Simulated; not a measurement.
Level of theory: DFT PBE, scalar-relativistic, plane waves, PAW. All cells share a 420 eV cutoff and Γ-centred k meshes spaced about 0.3 Å⁻¹ or finer (0.25 for metals, 2π included). No spin polarisation.

These are static total energies at zero pressure.

Compare these two cells of Zn₅Cd₂Te, each relaxed at this level.

A.

```cif
data_structure
_symmetry_space_group_name_H-M 'P4/mmm'
_symmetry_Int_Tables_number 123
_cell_length_a 4.3034
_cell_length_b 4.3034
_cell_length_c 8.5860
_cell_angle_alpha 90.000
_cell_angle_beta 90.000
_cell_angle_gamma 90.000
_cell_volume 159.01
loop_
_atom_site_label
_atom_site_type_symbol
_atom_site_symmetry_multiplicity
_atom_site_Wyckoff_symbol
_atom_site_fract_x
_atom_site_fract_y
_atom_site_fract_z
_atom_site_occupancy
Zn1 Zn 4 i 0.00000 0.50000 0.21719 1
Zn2 Zn 1 c 0.50000 0.50000 0.00000 1
Cd1 Cd 1 a 0.00000 0.00000 0.00000 1
Cd2 Cd 1 d 0.50000 0.50000 0.50000 1
Te1 Te 1 b 0.00000 0.00000 0.50000 1
```

B.

```cif
data_structure
_symmetry_space_group_name_H-M 'P4/mmm'
_symmetry_Int_Tables_number 123
_cell_length_a 4.4000
_cell_length_b 4.4000
_cell_length_c 8.1956
_cell_angle_alpha 90.000
_cell_angle_beta 90.000
_cell_angle_gamma 90.000
_cell_volume 158.67
loop_
_atom_site_label
_atom_site_type_symbol
_atom_site_symmetry_multiplicity
_atom_site_Wyckoff_symbol
_atom_site_fract_x
_atom_site_fract_y
_atom_site_fract_z
_atom_site_occupancy
Zn1 Zn 4 i 0.00000 0.50000 0.74447 1
Zn2 Zn 1 c 0.50000 0.50000 0.00000 1
Cd1 Cd 1 b 0.00000 0.00000 0.50000 1
Cd2 Cd 1 d 0.50000 0.50000 0.50000 1
Te1 Te 1 a 0.00000 0.00000 0.00000 1
```

Question: Which placement of the atoms is lower in energy, and by how much?

Answer: A is lower, by 13 meV/atom. The two share one framework of sites and differ in which element sits where. A has space group P4/mmm (No. 123), 19.9 Å³/atom and no gap on its mesh; B has space group P4/mmm (No. 123), 19.8 Å³/atom and no gap. Counting Cd or Zn atoms around Te (for each partner element, those within 1.25 times its shortest distance or 1.15 times the sum of covalent radii, where it is the nearest in units of that sum or under 1.3; a plus sign parts groups by distance over the sum of covalent radii), A has Te 4+8 and B has Te 12. Even the lower one lies +0.14 eV/atom against the reference forms of the elements (uncorrected), so neither is stable at this level. Both come from invented guesses. The lowest form computed isn't among them: it has space group P3 (No. 143), 22.0 Å³/atom and lies 141 meV/atom below the best shown.

For metals, differences of a few meV/atom aren't resolved. Spin–orbit coupling, which can matter for Te, is left out.

Wall-clock times, where recorded: PBE cell relaxation (10 runs, 8 atoms), 14 s to 9.3 min each on one thread; PBE phonon run, 20 min on 3 threads. They ran on Intel Xeon 6975P-C (Granite Rapids). Launch command of the longest: `dft run input.yaml --threads 3 --pin off --max-ram 7680MiB --backend cpu --events-out ev --progress --plain --runs-dir out`. Each time covers all that its run computed. The hosts were shared, so the times are rough. The program was a development build.
